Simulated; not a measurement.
Method: DFT PBE, scalar-relativistic, plane waves, PAW. Cutoff 420 eV, Γ-centred meshes of about 0.25 Å⁻¹ or finer for metals and 0.3 Å⁻¹ for insulators (2π included), Gaussian smearing. These runs have no spin polarisation.

This relaxed Hf2TiO5 cell comes from a structure search over trial cells.

```
CELL_PARAMETERS angstrom
3.72108 0.00000 0.00000
0.00000 3.72108 0.00000
0.00000 0.00000 5.81669
ATOMIC_POSITIONS crystal
Hf 0.50000 0.50000 0.00000
Hf 0.00000 0.00000 0.50000
Ti 0.50000 0.50000 0.50000
O 0.50000 0.00000 0.29829
O 0.00000 0.50000 0.29829
O 0.50000 0.00000 0.70171
O 0.00000 0.50000 0.70171
O 0.00000 0.00000 0.00000
```

Wave vectors count in units of this cell's reciprocal vectors.

**Question.** Does it survive phonon and random-displacement tests?

**Answer.** No. The phonons on a 2×2×1 q mesh of the computed 8-atom cell go imaginary, to 273i cm⁻¹ at q = (-0.50, -0.50, 0.00). (Phonon run: 8×8×6 k mesh, Gaussian smearing of 0.10 eV.) With atoms moved at random and symmetry off, it falls by 346 meV/atom into Pm (No. 6). Conventional cell: a = 3.757 Å, b = 6.080 Å, c = 3.966 Å, β = 92.1°. Around Hf on its first site lie 1 O at 1.85 Å, 2 O at 2.14 Å, 3 O at 2.35–2.39 Å and 2 Ti at 3.27 Å; around Hf on its second site lie 8 O at 2.17–2.32 Å and 4 Ti at 2.67–2.82 Å; Ti is surrounded by 4 O at 2.08–2.20 Å, 4 O at 2.37–2.40 Å, 4 Hf at 2.67–2.82 Å and 2 Hf at 3.27 Å; around O on a site of symmetry 1 lie 1 Ti at 2.08 Å, 3 Hf at 2.30–2.39 Å, 1 Ti at 2.37 Å and 2 O at 2.37–2.50 Å; 2 more sites not described.

Space group Pm (No. 6). a = 3.757 Å, b = 6.080 Å, c = 3.966 Å, α = 90.00°, β = 92.05°, γ = 90.00°
```csv
atom,site,symmetry,x,y,z
Hf,1b,m,0.3595,0.5000,0.7351
Hf,1a,m,0.0277,0.0000,0.9733
Ti,1a,m,0.5178,0.0000,0.4793
O,2c,1,0.0623,0.8051,0.4717
O,2c,1,0.5143,0.8090,0.9501
O,1b,m,0.9420,0.5000,0.9689
```

Spin–orbit coupling, which can matter for Hf, is left out. In such compounds of Ti a zero gap at this level may well be an artefact, since no Hubbard U is applied. Phonons of metals hang on the k mesh and the smearing.

Wall time of the runs, where recorded: PBE cell relaxation (2 runs, 8 atoms), 2.2 to 9.4 min each on one thread; PBE phonon run, 14 min on 3 threads. They ran on Intel Xeon Platinum 8259CL (Skylake/Cascade Lake). Launch command of the longest: `dft run input.yaml --threads 3 --pin off --max-ram 7680MiB --backend cpu --events-out ev --progress --plain --runs-dir out`. The times give a sense of scale, and aren't a controlled comparison. The hosts were shared, and the program was a development build.
